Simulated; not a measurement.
# Al: a trial structure relaxed, part 2 of 2

Where does this trial cell of Al go when cell and atoms are let free?

DFT PBE, scalar-relativistic, plane waves, PAW. The steps go on from the part before.

## (4) Final relaxation

The end of the coarse run is made exact in the group found at a tolerance of 0.06 Å and reduced to its primitive cell.

input.yaml reads:

```yaml
crystal:
  lattice:
    - [-2.6034602075, 2.6034602075, 2.6034602075]
    - [2.6034602075, -2.6034602075, 2.6034602075]
    - [2.6034602075, 2.6034602075, -2.6034602075]
  atoms:
    - { symbol: Al, position: [0.5, 0.0, 0.5] }
    - { symbol: Al, position: [0.5, 0.5, 0.0] }
    - { symbol: Al, position: [0.0, 0.5, 0.5] }
basis:
  ecutwfc: 420
kpoints:
  mp_grid: { grid: [12, 12, 12] }
hamiltonian:
  xc: pbe
scf:
  occupations: { method: gaussian, width: 0.1 }
output:
  forces: true
  stress: true
  eigenvalues: true
relax:
  adjacent_minimum: "off"
  f_tol: 0.01
  max_steps: 80
  cell: { stress_tol: 0.05 }
```

Started as:

```sh
$ dft run input.yaml --threads 1 --pin off --max-ram 2560MiB --backend cpu --events-out ev --progress --plain --runs-dir out
```

What it wrote:

```text
Warning: RAYON_NUM_THREADS=1 ignored (pool sized by the plan → 1); use --threads N
Engine: dft, x86_64-unknown-linux-gnu
Pseudopotentials: kind: paw
Pseudopotential: Al, paw, valence charge 3, recommended cutoff 420 eV (normal), Al.paw
Functional definition: PBE
  parameter kappa = 0.804
  parameter beta = 0.06672455060314922
  exchange = pbe_x(kappa = kappa, mu = beta*pi^2/3)
  correlation = pbe_c(beta = beta)
Crystal: 3 atoms, lattice volume = 70.585 Å³
Basis set: ecut = 420 eV, 1409 PW (Γ), exchange–correlation on 64×64×64 points (8 copies of the dense FFT grid, shifted against one another)
Bands: 9, of which v1, the nominal top of the filled ones, is band 5 counted from 1 (4 counted from 0)
Symmetry: 48 space group operations
Space group: Im-3m (ITA 229), of the structure as read, at distance tolerance 4.1e-5 Å
k-points: 72 of 1728
Non-local potential: Al, projectors of the file, l = 0: 2, l = 1: 2, l = 2: 1
PAW form: soft (Blöchl's): semilocal exchange-correlation on the pseudo side does not see the compensation charge
PAW one-centre angular grid: Al, 110 points (default); XC on 64 Gauss nodes
Initial density: superposition of atomic densities (neutral atoms: chi_scale 0, normalization atom), corrected by the library's trained network
Initial wavefunctions: pseudopotential atomic-orbital guess
Functional: x = pbe(κ = 0.804, μ = 0.2195149727645171), c = pbe(β = 0.06672455060314922)
SCF iter   1: F=—  HF=-1610.849551 eV  |F-HF|=—  |Δ(HF+E_count)|=         —  Δρ=1.55e-3  dr2=2.29e-3  ethr=1.77e-3  ⟨swp⟩=5.9  Hψ=5180  notcnv=0
preconditioner: auto → Kerker (q_TF=auto, 1.936 Å⁻¹)  [metal: Δε(μ)=0.048 eV  Ē_g=6.454 eV  σ=0.100 eV  W_gap=0.26  n_scr=12 (ndim 8)  ℏωp=13.3 eV  f_vac=0.000  D(μ)=1.68/eV (n_scr^D=12)]
SCF iter   2: F=—  HF=-1610.849510 eV  |F-HF|=—  |Δ(HF+E_count)|=   4.10e-5  Δρ=9.78e-4  dr2=9.75e-4  ethr=2.54e-5  ⟨swp⟩=1.3  Hψ=1251  notcnv=0
SCF iter   3: F=—  HF=-1610.849346 eV  |F-HF|=—  |Δ(HF+E_count)|=   1.64e-4  Δρ=1.07e-4  dr2=8.47e-6  ethr=1.08e-5  ⟨swp⟩=1.6  Hψ=770  notcnv=0
SCF iter   4: F=—  HF=-1610.849382 eV  |F-HF|=—  |Δ(HF+E_count)|=   3.57e-5  Δρ=3.22e-5  dr2=1.74e-6  ethr=9.41e-8  ⟨swp⟩=2.2  Hψ=869  notcnv=0
iter 5 did not close the SCF: its close was put off for the readings that it lacked (scf_convergence_deferred on its scf_iter line)
SCF iter   5: F=-1610.849382 eV  HF=-1610.849382 eV  |F-HF|=1.66e-8  |Δ(HF+E_count)|=   7.09e-8  Δρ=5.85e-6  dr2=4.42e-8  ethr=1.94e-8  ⟨swp⟩=1.4  Hψ=736  notcnv=0
SCF iter   6: F=-1610.849382 eV  HF=-1610.849382 eV  |F-HF|=4.27e-10  |Δ(HF+E_count)|=   2.56e-8  Δρ=1.27e-6  dr2=1.33e-9  ethr=4.91e-10  ⟨swp⟩=2.8  Hψ=2636  notcnv=0
SCF 1 converged in 6 iterations: F = -1610.849382 eV  dr2 = 1.33e-9
relax step   1: F+E_penalty+E_count = -1610.84938199 eV  Δ(F+E_penalty+E_count) = +0.000e0 eV  max|allowed force component| = 2.820e-31 eV/Å  Δτ_max = 0.0000 Å  P = -0.643 GPa  Ω = 70.585 Å³  (6 SCF iters, dr2 threshold 1.00e-7 eV, accepted)
Crystal: 3 atoms, lattice volume = 69.678 Å³
Initial density: handed on by an earlier stage of this run
Initial wavefunctions: those handed on with the density
iter 1 solved again at ethr=1.67e-6 eV; its pass at ethr=3.10e-3 eV (dr2=1.50e-4 eV) is discarded
SCF iter   1: F=—  HF=-1610.851555 eV  |F-HF|=—  |Δ(HF+E_count)|=         —  Δρ=3.62e-4  dr2=1.59e-4  ethr=1.67e-6  ⟨swp⟩=2.1  Hψ=5320  notcnv=0
preconditioner: auto → Kerker (q_TF=auto, 1.940 Å⁻¹)  [metal: Δε(μ)=0.019 eV  Ē_g=6.499 eV  σ=0.100 eV  W_gap=0.10  n_scr=12 (ndim 8)  ℏωp=13.3 eV  f_vac=0.000  D(μ)=1.63/eV (n_scr^D=12)]
SCF iter   2: F=—  HF=-1610.851527 eV  |F-HF|=—  |Δ(HF+E_count)|=   2.72e-5  Δρ=2.22e-4  dr2=6.29e-5  ethr=1.67e-6  ⟨swp⟩=1.0  Hψ=648  notcnv=0
SCF iter   3: F=—  HF=-1610.851503 eV  |F-HF|=—  |Δ(HF+E_count)|=   2.43e-5  Δρ=3.14e-5  dr2=1.67e-6  ethr=6.98e-7  ⟨swp⟩=1.5  Hψ=735  notcnv=0
SCF iter   4: F=-1610.851503 eV  HF=-1610.851503 eV  |F-HF|=3.48e-8  |Δ(HF+E_count)|=   3.05e-7  Δρ=9.80e-6  dr2=9.14e-8  ethr=3.33e-9  ⟨swp⟩=5.1  Hψ=3480  notcnv=0
SCF 2 converged in 4 iterations: F = -1610.851503 eV  dr2 = 9.14e-8
relax step   2: F+E_penalty+E_count = -1610.85150287 eV  Δ(F+E_penalty+E_count) = -2.121e-3 eV  max|allowed force component| = 2.528e-31 eV/Å  Δτ_max = 0.0000 Å  P = -0.035 GPa  Ω = 69.678 Å³  energy of the carried Pulay correction = +1.829e-4 eV  (4 SCF iters, dr2 threshold 3.00e-7 eV, accepted)
Initial wavefunctions: pseudopotential atomic-orbital guess (no wavefunctions were taken with the density)
iter 1 solved again at ethr=4.62e-8 eV; its pass at ethr=3.10e-3 eV (dr2=4.16e-6 eV) is discarded
SCF iter   1: F=—  HF=-1610.851302 eV  |F-HF|=—  |Δ(HF+E_count)|=         —  Δρ=1.19e-5  dr2=8.85e-8  ethr=4.62e-8  ⟨swp⟩=3.0  Hψ=7209  notcnv=0
preconditioner: auto → Kerker (q_TF=auto, 1.940 Å⁻¹)  [metal: Δε(μ)=0.019 eV  Ē_g=6.498 eV  σ=0.100 eV  W_gap=0.10  n_scr=12 (ndim 8)  ℏωp=13.3 eV  f_vac=0.000  D(μ)=1.62/eV (n_scr^D=12)]
SCF iter   2: F=—  HF=-1610.851327 eV  |F-HF|=—  |Δ(HF+E_count)|=   2.44e-5  Δρ=7.69e-6  dr2=4.70e-8  ethr=9.83e-10  ⟨swp⟩=2.1  Hψ=978  notcnv=0
SCF iter   3: F=—  HF=-1610.851327 eV  |F-HF|=—  |Δ(HF+E_count)|=   4.27e-8  Δρ=1.38e-6  dr2=9.13e-10  ethr=5.22e-10  ⟨swp⟩=2.5  Hψ=967  notcnv=0
SCF iter   4: F=—  HF=-1610.851327 eV  |F-HF|=—  |Δ(HF+E_count)|=   2.24e-9  Δρ=2.70e-7  dr2=6.88e-11  ethr=1.01e-11  ⟨swp⟩=2.5  Hψ=983  notcnv=0
SCF iter   5: F=-1610.851327 eV  HF=-1610.851327 eV  |F-HF|=0.00e0  |Δ(HF+E_count)|=  3.89e-11  Δρ=4.06e-8  dr2=9.12e-13  ethr=1.00e-12  ⟨swp⟩=5.1  Hψ=2357  notcnv=0
SCF 3 converged in 5 iterations: F = -1610.851327 eV  dr2 = 9.12e-13
relax step   3: F+E_penalty+E_count = -1610.85132674 eV  Δ(F+E_penalty+E_count) = +1.761e-4 eV  max|allowed force component| = 3.118e-31 eV/Å  Δτ_max = 0.0000 Å  P = -0.039 GPa  Ω = 69.678 Å³  stress off target by 3.94e-2 GPa  SCF on the basis re-selected at this cell (its energy is not comparable with the rows above)  (5 SCF iters)
basis re-selected at this cell: Δ(F+E_penalty+E_count) = +1.761e-4 eV, ΔP = -0.004 GPa vs the last step (what re-selecting the basis moved, of the pressure what is left beyond the Pulay correction that the steps carried, after the strain that the cell walked since its last selection, with what the two solves' SCF thresholds leave and, on support functions, any second-order correction that the steps lacked; it is no measure of the basis error at this ecutwfc). This SCF's stress stands 3.94e-2 GPa from its target on what of the cell is left free (relax.cell.stress_tol is 5.00e-2 GPa) and its largest allowed force component is 3.12e-31 eV/Å (relax.f_tol is 1.00e-2 eV/Å): within both
SCF converged after 5 iterations
Free energy (F): -1610.851327 eV
Harris-Foulkes:  -1610.851327 eV  (|F-HF|=0.00e0)
Internal energy: -1610.843208 eV  (E = F + TS)
E sigma→0 (E₀):  -1610.847267 eV
Entropy (-TS):   -0.008119 eV (-2.706 meV/atom)
Fermi energy:    4.558551 eV
--- Per-component energies (eV) ---
  E_band       = 7.420554
  E_kinetic    = 61.582389
  E_local      = -6.664007  (includes V_loc(G=0)·N_el)
  E_nonlocal   = 32.845578
  E_hartree    = 6.232314
  E_xc         = -115.300655
  E_vxc        = -81.606389  (∫ρ·V_xc dr)
  E_paw        = -1402.207307  (= ΣΔE_a)
  E_vpaw       = -11.201638  (= ΣTr[D̂ρ^β])
  E_aug_tail   = -0.000006  (compensation charges beyond the density's cutoff)
  E_ewald      = -187.331513
  E_smearing   = -0.008119  (= −TS)
  E_closure    = 0.000000  (closes the sum)
  Σ components = -1610.851327   (vs F -1610.851327, Δ=0.00e0)
--- Forces (eV/Å), atoms counted from 1 ---
  atom   1  Al     0.00000000     0.00000000    -0.00000000
  atom   2  Al     0.00000000    -0.00000000     0.00000000
  atom   3  Al    -0.00000000    -0.00000000    -0.00000000
  max |Σ_I F_I| component: 7.38e-31 eV/Å
--- Stress (GPa, compression-positive) ---
       -0.039359       0.000000      -0.000000
        0.000000      -0.039359      -0.000000
       -0.000000       0.000000      -0.039359
  P = ⅓ Tr σ = -0.0394 GPa (-0.394 kbar)
--- Band table (eV; the first three rows and the last of 72) ---
  k-point 0: bands = ["-4.5292", "4.0930", "4.0930", "4.0930", "5.4846", "5.4846", "7.3211", "7.3211", "7.3211"]
  k-point 1: bands = ["-4.4569", "3.4457", "3.9261", "3.9641", "5.5790", "5.9767", "6.6106", "6.7210", "7.5798"]
  k-point 2: bands = ["-4.2409", "2.3376", "3.5719", "3.6694", "5.8079", "5.8557", "6.0859", "6.6805", "8.2567"]
  k-point 71: bands = ["-0.4845", "-0.4845", "1.2066", "1.2066", "1.2066", "3.7048", "10.0669", "10.0669", "10.0669"]
--- Relaxed structure (2 steps of the walk, 2 accepted, 1 SCFs on fresh bases) ---
  F+E_penalty+E_count = -1610.85132674 eV   max|allowed force component| = 3.118e-31 eV/Å   (the final SCF, on the basis selected at the relaxed cell)
  cell:  # Å, volume = 69.6784 Å³
    - [-2.5922651961485697, 2.5922651961485697, 2.5922651961485697]
    - [2.5922651961485697, -2.5922651961485697, 2.5922651961485697]
    - [2.5922651961485697, 2.5922651961485697, -2.5922651961485697]
  atoms:
    - { symbol: Al, position: [0.5, 4.746890201871354e-36, 0.5] }
    - { symbol: Al, position: [0.5, 0.5, 5.721418808281583e-35] }
    - { symbol: Al, position: [4.0197025168819894e-35, 0.5, 0.5] }
```

Run time: 8.3 s. Hardware: 1 thread of Intel Xeon Platinum 8259CL at 2.50GHz (Skylake/Cascade Lake), shared host; peak memory 0.41 GiB.

Relaxation path:

| step | E - E(step 1) (eV/cell) | largest force component (eV/Å) | pressure (GPa) | volume (Å³) |
| --- | --- | --- | --- | --- |
| 1 | 0.0000 | 0.0000 | -0.64 | 70.59 |
| 2 | -0.0021 | 0.0000 | -0.04 | 69.68 |
| 3 | -0.0019 | 0.0000 | -0.04 | 69.68 |

Step 1 is the start. Step 3 repeats the geometry before it on a plane-wave basis chosen anew for that cell, so its energy need not be comparable with the rows above.

Lengths and angles in the start's conventional setting:

|  | before | after | change |
| --- | --- | --- | --- |
| a (Å) | 5.207 | 5.185 | -0.4 % |
| b (Å) | 5.207 | 5.185 | -0.4 % |
| c (Å) | 5.207 | 5.185 | -0.4 % |
| volume (Å³/atom) | 23.53 | 23.23 | -1.3 % |
| shortest distance (Å) | 2.603 | 2.592 | -0.4 % |
| space group (0.01 Å) | Im-3m | Im-3m | same |

Forces and stress were held to the start's 48 operations: a distortion of lower symmetry was not tested.

## (5) Variant: occupations.method tetrahedron_uncorrected, width left out

Edit input.yaml of step 4 so:

```diff
@@ -16,7 +16,7 @@
 scf:
-  occupations: { method: gaussian, width: 0.1 }
+  occupations: { method: tetrahedron_uncorrected }
 output:
   forces: true
+  eigenvalues: true
   stress: true
-  eigenvalues: true
 relax:
```

Started as:

```sh
$ dft run input.yaml --threads 1 --pin off --max-ram 2560MiB --backend cpu --events-out ev --progress --plain --runs-dir out
```

What it wrote:

```text
Warning: relax: with tetrahedron occupations the Hellmann–Feynman forces and the energy need not agree along the walk (scf.occupations.method in the input reference, under Limitations); prefer a smearing scheme for the relaxation and re-run the relaxed geometry with tetrahedron occupations for the final energies/DOS
Warning: RAYON_NUM_THREADS=1 ignored (pool sized by the plan → 1); use --threads N
[... 8 set-up lines as earlier in the session ...]
Crystal: 3 atoms, lattice volume = 70.585 Å³
Basis set: ecut = 420 eV, 1409 PW (Γ), exchange–correlation on 64×64×64 points (8 copies of the dense FFT grid, shifted against one another)
Bands: 9, of which v1, the nominal top of the filled ones, is band 5 counted from 1 (4 counted from 0)
[... 2 set-up lines as earlier in the session ...]
k-points: 72 of 1728
[... 6 set-up lines as earlier in the session ...]
SCF iter   1: F=—  HF=-1610.780291 eV  |F-HF|=—  |Δ(HF+E_count)|=         —  Δρ=1.50e-3  dr2=2.01e-3  ethr=1.77e-3  ⟨swp⟩=6.7  Hψ=5595  notcnv=0
preconditioner: auto → Kerker (q_TF=auto, 1.936 Å⁻¹)  [metal: no gap  n_scr=12 (ndim 8)  ℏωp=13.3 eV  f_vac=0.000]
SCF iter   2: F=—  HF=-1610.780251 eV  |F-HF|=—  |Δ(HF+E_count)|=   3.95e-5  Δρ=9.41e-4  dr2=8.55e-4  ethr=2.23e-5  ⟨swp⟩=1.9  Hψ=1383  notcnv=0  defer=2
SCF iter   3: F=—  HF=-1610.780118 eV  |F-HF|=—  |Δ(HF+E_count)|=   1.34e-4  Δρ=9.01e-5  dr2=6.85e-6  ethr=9.50e-6  ⟨swp⟩=2.6  Hψ=1101  notcnv=0  defer=7
SCF iter   4: F=—  HF=-1610.780152 eV  |F-HF|=—  |Δ(HF+E_count)|=   3.46e-5  Δρ=2.69e-5  dr2=1.21e-6  ethr=7.61e-8  ⟨swp⟩=2.3  Hψ=1140  notcnv=0  defer=7
iter 5 did not close the SCF: its close was put off for the readings that it lacked (scf_convergence_deferred on its scf_iter line)
SCF iter   5: F=-1610.780152 eV  HF=-1610.780152 eV  |F-HF|=1.88e-8  |Δ(HF+E_count)|=   7.64e-8  Δρ=6.00e-6  dr2=4.23e-8  ethr=1.35e-8  ⟨swp⟩=2.5  Hψ=1023  notcnv=0  defer=7
SCF iter   6: F=-1610.780152 eV  HF=-1610.780152 eV  |F-HF|=5.40e-10  |Δ(HF+E_count)|=   2.43e-8  Δρ=1.06e-6  dr2=8.90e-10  ethr=4.71e-10  ⟨swp⟩=2.0  Hψ=2507  notcnv=0
SCF 1 converged in 6 iterations: F = -1610.780152 eV  dr2 = 8.90e-10
relax step   1: F+E_penalty+E_count = -1610.78015226 eV  Δ(F+E_penalty+E_count) = +0.000e0 eV  max|allowed force component| = 1.820e-31 eV/Å  Δτ_max = 0.0000 Å  P = -0.547 GPa  Ω = 70.585 Å³  (6 SCF iters, dr2 threshold 1.00e-7 eV, accepted)
Crystal: 3 atoms, lattice volume = 69.812 Å³
[... 2 set-up lines as earlier in the session ...]
iter 1 solved again at ethr=1.41e-6 eV; its pass at ethr=3.10e-3 eV (dr2=1.27e-4 eV) is discarded
SCF iter   1: F=—  HF=-1610.781747 eV  |F-HF|=—  |Δ(HF+E_count)|=         —  Δρ=3.30e-4  dr2=1.34e-4  ethr=1.41e-6  ⟨swp⟩=2.5  Hψ=5730  notcnv=0
preconditioner: auto → Kerker (q_TF=auto, 1.939 Å⁻¹)  [metal: no gap  n_scr=12 (ndim 8)  ℏωp=13.3 eV  f_vac=0.000]
SCF iter   2: F=—  HF=-1610.781731 eV  |F-HF|=—  |Δ(HF+E_count)|=   1.60e-5  Δρ=2.05e-4  dr2=5.47e-5  ethr=1.41e-6  ⟨swp⟩=1.1  Hψ=655  notcnv=0
SCF iter   3: F=—  HF=-1610.781710 eV  |F-HF|=—  |Δ(HF+E_count)|=   2.11e-5  Δρ=2.89e-5  dr2=1.49e-6  ethr=6.08e-7  ⟨swp⟩=2.7  Hψ=1081  notcnv=0
SCF iter   4: F=-1610.781710 eV  HF=-1610.781710 eV  |F-HF|=3.06e-8  |Δ(HF+E_count)|=   2.66e-7  Δρ=9.29e-6  dr2=8.05e-8  ethr=3.33e-9  ⟨swp⟩=4.0  Hψ=1963  notcnv=0
SCF 2 converged in 4 iterations: F = -1610.781710 eV  dr2 = 8.05e-8
relax step   2: F+E_penalty+E_count = -1610.78171013 eV  Δ(F+E_penalty+E_count) = -1.558e-3 eV  max|allowed force component| = 7.940e-31 eV/Å  Δτ_max = 0.0000 Å  P = -0.029 GPa  Ω = 69.812 Å³  energy of the carried Pulay correction = +1.566e-4 eV  (4 SCF iters, dr2 threshold 3.00e-7 eV, accepted)
[... 1 set-up line as earlier in the session ...]
iter 1 solved again at ethr=3.36e-8 eV; its pass at ethr=3.10e-3 eV (dr2=3.03e-6 eV) is discarded
SCF iter   1: F=—  HF=-1610.781530 eV  |F-HF|=—  |Δ(HF+E_count)|=         —  Δρ=1.10e-5  dr2=7.79e-8  ethr=3.36e-8  ⟨swp⟩=3.4  Hψ=7783  notcnv=0
SCF iter   2: F=—  HF=-1610.781555 eV  |F-HF|=—  |Δ(HF+E_count)|=   2.52e-5  Δρ=7.15e-6  dr2=4.11e-8  ethr=8.66e-10  ⟨swp⟩=3.0  Hψ=1273  notcnv=0
SCF iter   3: F=—  HF=-1610.781555 eV  |F-HF|=—  |Δ(HF+E_count)|=   3.51e-8  Δρ=1.26e-6  dr2=9.14e-10  ethr=4.57e-10  ⟨swp⟩=2.9  Hψ=1252  notcnv=0
SCF iter   4: F=—  HF=-1610.781555 eV  |F-HF|=—  |Δ(HF+E_count)|=   1.69e-9  Δρ=2.42e-7  dr2=6.95e-11  ethr=1.02e-11  ⟨swp⟩=3.0  Hψ=1288  notcnv=0
SCF iter   5: F=-1610.781555 eV  HF=-1610.781555 eV  |F-HF|=6.82e-13  |Δ(HF+E_count)|=  1.55e-11  Δρ=4.10e-8  dr2=8.71e-13  ethr=1.00e-12  ⟨swp⟩=5.0  Hψ=2315  notcnv=0
SCF 3 converged in 5 iterations: F = -1610.781555 eV  dr2 = 8.71e-13
relax step   3: F+E_penalty+E_count = -1610.78155517 eV  Δ(F+E_penalty+E_count) = +1.550e-4 eV  max|allowed force component| = 8.227e-31 eV/Å  Δτ_max = 0.0000 Å  P = -0.032 GPa  Ω = 69.812 Å³  stress off target by 3.20e-2 GPa  SCF on the basis re-selected at this cell (its energy is not comparable with the rows above)  (5 SCF iters)
basis re-selected at this cell: Δ(F+E_penalty+E_count) = +1.550e-4 eV, ΔP = -0.003 GPa vs the last step (what re-selecting the basis moved, of the pressure what is left beyond the Pulay correction that the steps carried, after the strain that the cell walked since its last selection, with what the two solves' SCF thresholds leave and, on support functions, any second-order correction that the steps lacked; it is no measure of the basis error at this ecutwfc). This SCF's stress stands 3.20e-2 GPa from its target on what of the cell is left free (relax.cell.stress_tol is 5.00e-2 GPa) and its largest allowed force component is 8.23e-31 eV/Å (relax.f_tol is 1.00e-2 eV/Å): within both
SCF converged after 5 iterations
Free energy (F): -1610.781555 eV
Harris-Foulkes:  -1610.781555 eV  (|F-HF|=6.82e-13)
Internal energy: -1610.781554 eV  (E = F + TS)
E sigma→0 (E₀):  -1610.781555 eV
Entropy (-TS):   -0.000001 eV (-0.000 meV/atom)
Fermi energy:    4.559548 eV
--- Per-component energies (eV) ---
  E_band       = 7.379408
  E_kinetic    = 61.593443
  E_local      = -6.762079  (includes V_loc(G=0)·N_el)
  E_nonlocal   = 32.829763
  E_hartree    = 6.240695
  E_xc         = -115.269213
  E_vxc        = -81.566003  (∫ρ·V_xc dr)
  E_paw        = -1402.202429  (= ΣΔE_a)
  E_vpaw       = -11.197099  (= ΣTr[D̂ρ^β])
  E_aug_tail   = -0.000006  (compensation charges beyond the density's cutoff)
  E_ewald      = -187.211728
  E_smearing   = -0.000001  (= −TS)
  E_closure    = 0.000000  (closes the sum)
  Σ components = -1610.781555   (vs F -1610.781555, Δ=0.00e0)
--- Forces (eV/Å), atoms counted from 1 ---
  atom   1  Al     0.00000000     0.00000000     0.00000000
  atom   2  Al     0.00000000     0.00000000     0.00000000
  atom   3  Al     0.00000000    -0.00000000     0.00000000
  max |Σ_I F_I| component: 2.47e-30 eV/Å
--- Stress (GPa, compression-positive) ---
       -0.031952      -0.000000       0.000000
       -0.000000      -0.031952       0.000000
       -0.000000      -0.000000      -0.031952
  P = ⅓ Tr σ = -0.0320 GPa (-0.320 kbar)
--- Band table (eV; the first three rows and the last of 72) ---
  k-point 0: bands = ["-4.5341", "4.0776", "4.0776", "4.0776", "5.4595", "5.4595", "7.3034", "7.3034", "7.3034"]
  k-point 1: bands = ["-4.4620", "3.4298", "3.9098", "3.9491", "5.5559", "5.9532", "6.5952", "6.7063", "7.5609"]
  k-point 2: bands = ["-4.2463", "2.3227", "3.5548", "3.6554", "5.7873", "5.8410", "6.0724", "6.6580", "8.2354"]
  k-point 71: bands = ["-0.4980", "-0.4980", "1.1976", "1.1976", "1.1976", "3.6911", "10.0424", "10.0424", "10.0424"]
--- Relaxed structure (2 steps of the walk, 2 accepted, 1 SCFs on fresh bases) ---
  F+E_penalty+E_count = -1610.78155517 eV   max|allowed force component| = 8.227e-31 eV/Å   (the final SCF, on the basis selected at the relaxed cell)
  cell:  # Å, volume = 69.8123 Å³
    - [-2.593923816261567, 2.593923816261567, 2.593923816261567]
    - [2.593923816261567, -2.593923816261567, 2.593923816261567]
    - [2.593923816261567, 2.593923816261567, -2.593923816261567]
  atoms:
    - { symbol: Al, position: [0.49999999999999994, -5.963352148489679e-35, 0.49999999999999994] }
    - { symbol: Al, position: [0.49999999999999994, 0.49999999999999994, -1.6630183781635826e-35] }
    - { symbol: Al, position: [5.00058527986586e-35, 0.49999999999999994, 0.49999999999999994] }
```

Wall time 7.1 s (1 thread of Intel Xeon Platinum 8259CL at 2.50GHz (Skylake/Cascade Lake), shared host); peak memory 0.41 GiB.

```tsv
run	ending	energy change	pressure (GPa)	gap (eV)	force (eV/Å)	cycles	time
step 4	converged	0	0.0	0.00	0.00	-	8.3 s
variant	converged	+21.9 meV/atom (σ→0)	0.0	0.00	0.00	15	7.1 s
```

Changing the smearing moves the energy by +21.9 meV/atom (σ→0 values), and the final volume goes from 69.68 to 69.81 Å³.

## (6) Summary of results

What follows sums up all 2 parts. Changes of volume or cell count from the first structure of part 1.

| quantity | value |
| --- | --- |
| symmetry at the end (tolerance 0.05 Å) | space group Im-3m (No. 229) |
| conventional cell | a = 5.185 Å, b = 5.185 Å, c = 5.185 Å, α = 90.00°, β = 90.00°, γ = 90.00° |
| volume | 23.23 Å³/atom |
| energy over the standard state | +0.55 eV/atom |
| gap on the mesh | none (metal) |

What this shows: The space group Im-3m (No. 229) is kept, and the volume per atom grows by 22.9 % from the first guess. It lies above the element's standard state, so it is metastable at best. No finished test with a distortion of lower symmetry is shown, so the end may be a saddle point.
